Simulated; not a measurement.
input.yaml

```yaml
crystal:
  lattice:
    - [14.0, 0.0, 0.0]
    - [0.0, 14.4, 0.0]
    - [0.0, 0.0, 14.8]
  atoms:
    - { symbol: V, position: [0.5, 0.5, 0.5], spin: 5.0 }
  symmetry: { detect: false, time_reversal: true }
hamiltonian:
  xc: lda
  pseudopotentials:
    kind: paw
    paw:
      V: "pseudopotentials/V.paw"
basis:
  ecutwfc: 420
  fft_grid_basis: typed
kpoints:
  mp_grid: { grid: [1, 1, 1], shift: [0, 0, 0] }
magnetization:
  spin_polarized: true
scf:
  occupations: { method: fermi_dirac, width: 0.01 }
```

Terminal output

```
Warning: the record states the generating functional pbe (its physics header spells it `PBE`), which answers neither for hamiltonian.xc's functional nor for the lda family's — results may be inconsistent (PPs are generated against a specific XC)
Warning: where an SCF of this run starts from atoms to list the orders of its open shells, V (site 0, from 0) starts with 3.00 μB on its 3d shell, in the place of the 5.00 μB that the deck gives it: its open shells can hold no more by Hund's first rule. To start from spheres of the given moment, type scf.initial_density.shell_occupations: []
Engine: dft, aarch64-unknown-linux-gnu
Pseudopotentials: kind: paw
Pseudopotential: V, paw, valence charge 13, recommended cutoff 420 eV (normal) 
Functional definition: SPW92
  exchange = slater_x
  correlation = pw_c
Crystal: 1 atoms, lattice volume = 2983.680 Å³
Basis set: ecut = 420 eV, 58327 PW (Γ)
Bands: 13, of which v1, the nominal top of the filled ones, is band 7 counted from 1 (6 counted from 0)
Symmetry: 1 space group operations
k-points: 1
Non-local potential: V, projectors of the file, l = 0: 3, l = 1: 2, l = 2: 3, l = 3: 1
PAW form: soft (Blöchl's): semilocal exchange-correlation on the pseudo side does not see the compensation charge
PAW frozen core: V, regenerated for the run's functional, and the local potential with it (the file was generated under x = pbe(κ = 0.804, μ = 0.2195149727645171), c = pbe(β = 0.06672455060314922))
PAW one-centre angular grid: V, 590 points (default); XC on 64 Gauss nodes
Initial density: superposition of atomic densities (neutral atoms: chi_scale 0, normalization atom)
Starting moments: Σ|m| = 5 μB on 1 of 1 site
Initial wavefunctions: pseudopotential atomic-orbital guess
Functional: x = slater, c = lda
SCF iter   1: F=—  HF=-2852.699636 eV  |F-HF|=—  |Δ(HF+E_count)|=         —  Δρ=1.06e-2 (↑1.06e-2 ↓2.36e-3)  dr2=3.89e0  dr2_m=9.67e-1  M=4.916 μB ∫|m|=4.921 μB  β_m=0.30  ethr=3.10e-3  ⟨swp⟩=5.5  Hψ=170  notcnv=0
Mixer restart at iter 1: flushing history
spin=Collinear: Resta preconditioning applied to the charge; magnetization (m = ρ↑ − ρ↓) channel mixes plain (no charge-response kernel on spin).
SCF iter   2: F=—  HF=-2853.447922 eV  |F-HF|=—  |Δ(HF+E_count)|=   7.48e-1  Δρ=1.57e-3 (↑1.57e-3 ↓1.34e-3)  dr2=7.75e-2  dr2_m=1.79e-2  M=4.142 μB ∫|m|=4.147 μB  β_m=0.29  ethr=3.10e-3  ⟨swp⟩=4.0  Hψ=87  notcnv=0  defer=3
SCF iter   3: F=—  HF=-2853.378218 eV  |F-HF|=—  |Δ(HF+E_count)|=   6.97e-2  Δρ=1.98e-3 (↑1.98e-3 ↓1.15e-3)  dr2=1.11e-1  dr2_m=5.91e-2  M=4.496 μB ∫|m|=4.500 μB  β_m=0.50  ethr=5.96e-4  ⟨swp⟩=3.0  Hψ=53  notcnv=0  defer=3
SCF iter   4: F=—  HF=-2853.730372 eV  |F-HF|=—  |Δ(HF+E_count)|=   3.52e-1  Δρ=4.59e-4 (↑4.59e-4 ↓3.70e-4)  dr2=1.89e-3  dr2_m=3.68e-3  M=5.000 μB ∫|m|=5.004 μB  β_m=0.75  ethr=5.96e-4  ⟨swp⟩=4.0  Hψ=66  notcnv=0  defer=3
SCF iter   5: F=—  HF=-2853.709648 eV  |F-HF|=—  |Δ(HF+E_count)|=         —  Δρ=2.18e-3 (↑2.18e-3 ↓2.36e-4)  dr2=8.38e-2  dr2_m=3.57e-2  M=5.000 μB ∫|m|=5.004 μB  β_m=0.75  ethr=1.46e-5  ⟨swp⟩=7.5  Hψ=147  notcnv=0  defer=2
Mixer restart at iter 5: flushing history
...
Mixer restart at iter 15: flushing history
SCF iter  16: F=—  HF=-2853.783879 eV  |F-HF|=—  |Δ(HF+E_count)|=         —  Δρ=4.98e-7 (↑4.98e-7 ↓4.54e-8)  dr2=3.92e-9  dr2_m=1.65e-9  M=5.000 μB ∫|m|=5.004 μB  β_m=0.95  ethr=1.07e-7  ⟨swp⟩=3.0  Hψ=44  notcnv=0  defer=3
iter 17 did not close the SCF: its close was put off for the readings that it lacked (scf_convergence_deferred on its scf_iter line)
SCF iter  17: F=-2853.783880 eV  HF=-2853.783880 eV  |F-HF|=3.61e-9  |Δ(HF+E_count)|=   1.02e-6  Δρ=3.28e-7 (↑3.28e-7 ↓5.68e-8)  dr2=3.93e-9  dr2_m=6.08e-10  M=5.000 μB ∫|m|=5.004 μB  β_m=0.95  ethr=3.01e-11  ⟨swp⟩=2.5  Hψ=51  notcnv=0
iter 18 did not close the SCF: its close was put off for the readings that it lacked (scf_convergence_deferred on its scf_iter line)
SCF iter  18: F=-2853.783880 eV  HF=-2853.783880 eV  |F-HF|=1.27e-10  |Δ(HF+E_count)|=   1.11e-9  Δρ=9.65e-8 (↑9.65e-8 ↓1.73e-8)  dr2=2.00e-10  dr2_m=6.30e-11  M=5.000 μB ∫|m|=5.004 μB  β_m=0.86  ethr=3.01e-11  ⟨swp⟩=1.0  Hψ=74  notcnv=0
iter 19 did not close the SCF: its close was put off for the readings that it lacked (scf_convergence_deferred on its scf_iter line)
SCF iter  19: F=-2853.783880 eV  HF=-2853.783880 eV  |F-HF|=1.31e-10  |Δ(HF+E_count)|=    0.00e0  Δρ=1.50e-7 (↑1.50e-7 ↓7.53e-9)  dr2=2.82e-10  dr2_m=1.55e-10  M=5.000 μB ∫|m|=5.004 μB  β_m=0.93  ethr=1.54e-12  ⟨swp⟩=1.0  Hψ=69  notcnv=0
iter 20 did not close the SCF: its close was put off for the readings that it lacked (scf_convergence_deferred on its scf_iter line)
SCF iter  20: F=-2853.783880 eV  HF=-2853.783880 eV  |F-HF|=1.29e-10  |Δ(HF+E_count)|=  1.73e-11  Δρ=1.49e-7 (↑1.49e-7 ↓4.75e-9)  dr2=2.72e-10  dr2_m=1.47e-10  M=5.000 μB ∫|m|=5.004 μB  β_m=0.96  ethr=1.54e-12  ⟨swp⟩=1.0  Hψ=69  notcnv=0
SCF iter  21: F=-2853.783880 eV  HF=-2853.783880 eV  |F-HF|=3.64e-12  |Δ(HF+E_count)|=  1.18e-11  Δρ=4.84e-8 (↑4.84e-8 ↓4.30e-9)  dr2=2.64e-11  dr2_m=1.63e-11  M=5.000 μB ∫|m|=5.004 μB  ethr=1.54e-12  ⟨swp⟩=1.0  Hψ=60  notcnv=0
SCF 1 converged in 21 iterations: F = -2853.783880 eV  dr2 = 2.64e-11
iteration 21: the least curvature of the free energy that was read at this close is 0.000 (0.044 in the run's own bands): near zero (its residual is 0.005), and the free energy falls along no way that was tried (none was if the reading's last walks met no value under 0.05)
the search or the solves at the SCF's close seem to have found levels that the self-consistency loop had missed (the run counts 1). By its estimate they hold under 1e-12 electrons; where the run keeps them, the occupations were computed again with them
smearing (spin ↑): bands 8 to 9 share 1.000 electrons (bands counted from 0; each is filled to between 0.5000 and 0.5000 of a full level; at each k-point the levels lie within 1.6e-6 eV, against a smearing width of 0.0100 eV). The entropy term TS of this state is 0.0139 eV
SCF converged after 21 iterations
Magnetization: 5.0000 μB (9.0000 up, 4.0000 down)
Absolute magnetization: 5.0041 μB (∫|ρ↑−ρ↓|, with the PAW one-centre terms)
Spin contamination: 0.0000 ħ² per cell (⟨S²⟩ above its minimum at these occupations)
Per-site moments (μB) at R_I (Å): [(4.999849016045307, 5.775)]
Free energy (F): -2853.783880 eV
Harris-Foulkes:  -2853.783880 eV  (|F-HF|=3.64e-12)
Internal energy: -2853.770016 eV  (E = F + TS)
E sigma→0 (E₀):  -2853.776948 eV
Entropy (-TS):   -0.013864 eV (-13.864 meV/atom)
Fermi energy:    -3.047903 eV
--- Per-component energies (eV) ---
  E_band       = -383.473785
  E_kinetic    = 333.332642
  E_local      = -3133.890701  (includes V_loc(G=0)·N_el)
  E_nonlocal   = -27.601143
  E_hartree    = 1405.750200
  E_xc         = -122.293793
  E_vxc        = -155.902837  (∫ρ·V_xc dr)
  E_paw        = -1069.794310  (= ΣΔE_a)
  E_vpaw       = -210.912281  (= ΣTr[D̂ρ^β])
  E_aug_tail   = 0.000259  (compensation charges beyond the density's cutoff)
  E_ewald      = -239.619320
  E_core_change = 0.346150  (= ΣΔE_core)
  E_smearing   = -0.013864  (= −TS)
  E_closure    = 0.000000  (closes the sum)
  Σ components = -2853.783880   (vs F -2853.783880, Δ=0.00e0)
--- Band table (eV) ---
  k-point 0 ↑: bands = ["-66.6684", "-40.9387", "-40.9387", "-40.9387", "-4.3503", "-3.1750", "-3.1750", "-3.1749", "-3.0479", "-3.0479", "-1.2418", "-1.2410", "-1.2398"]
  k-point 0 ↓: bands = ["-63.5444", "-37.8406", "-37.8406", "-37.8405", "-2.4675", "-0.4366", "-0.4345", "-0.2066", "-0.2025", "-0.2024", "-0.1961", "-0.1895", "-0.1819"]
```

Time and hardware: the run behind this took 54 s on 2 threads (processor not recorded). The program was a development build.
